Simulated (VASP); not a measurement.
Wanted: the native input for a VASP 6.6.1 run.

| Property | Result |
| --- | --- |
| Task | single point |
| Functional | PBE |
| Potentials or basis | VASP PAW PBE potentials, release 64 (Ga_d, N) |
| Cutoff | 520 eV |
| k mesh | 8 × 6 × 1 |
| Occupations | gaussian, width 0.03 eV |
| Spin | no spin polarisation |
| Dipole correction | yes |
| Further INCAR settings | ALGO = Fast; EDIFF = 1e-06; NBANDS = 66 |

The structure of GaN lies in POSCAR:

```
GaN
1.0
    3.2199497793      0.0000000000      0.0000000000
    0.0000000000      5.2387270703      0.0000000000
    0.0000000000      0.0000000000     20.5066201480
Ga N
6 6
Direct
    0.5000000000     -0.0270178844      0.3553727855
    1.0000000000      0.5069074935      0.3808377404
    1.0000000000      0.0023897662      0.4807069464
    0.5000000000      0.5023900180      0.5192913716
    0.5000000000      0.0069079339      0.6191605409
    1.0000000000      0.4729825780      0.6446256564
    0.5000000000      0.6275884728      0.3422864367
    1.0000000000      0.1320851294      0.3855253030
    1.0000000000      0.6270460325      0.4772021548
    0.5000000000      0.1270460297      0.5227961504
    0.5000000000      0.6320855306      0.6144731551
    1.0000000000      0.1275888996      0.6577119142
```

The cell was built by a generator and needn't be a form met in nature.

These files were run (other wordings do the same):

INCAR

```
SYSTEM = GaN
PREC     = Accurate       ! precision mode
ENCUT    = 520            ! plane-wave cutoff, eV
EDIFF    = 1E-6           ! SCF threshold, eV
ISMEAR   = 0              ! smearing method
SIGMA    = 0.03           ! smearing width, eV
LREAL    = .FALSE.        ! projectors in reciprocal space
LASPH    = .TRUE.         ! aspherical terms in the spheres
NELM     = 100            ! most SCF steps
ALGO     = Fast           ! electronic algorithm
ISIF     = 2              ! what is computed and relaxed
LWAVE    = .FALSE.        ! write WAVECAR
LCHARG   = .TRUE.         ! write CHGCAR
LDIPOL   = .TRUE.       
IDIPOL   = 3            
DIPOL    = 0.5 0.5 0.500
GGA      = PE             ! functional
LELF     = .TRUE.         ! ELF
LVHAR    = .TRUE.       
LVACPOTAV= .TRUE.       
NBANDS   = 66             ! bands
```

KPOINTS

```
Automatic mesh
0
G
  8 6 1
  0 0 0
```

Potentials or basis: VASP PAW PBE potentials, release 64 (Ga_d, N).

Run with:

```bash
$ cat potpaw_PBE.64/Ga_d/POTCAR potpaw_PBE.64/N/POTCAR > POTCAR
$ mpirun -np 1 vasp_std > vasp.out
```

It gave:

```yaml
Largest_force: 0.029 eV/Å
Band_gap_on_the_k_mesh: 1.49 eV, indirect (least direct gap 1.54 eV)
Ionisation_potential_of_the_upper_face: 5.66 eV
```

Wall time 10 min on 1 thread of Intel(R) Xeon(R) 6975P-C (Granite Rapids) (shared host), peak memory 0.59 GiB.
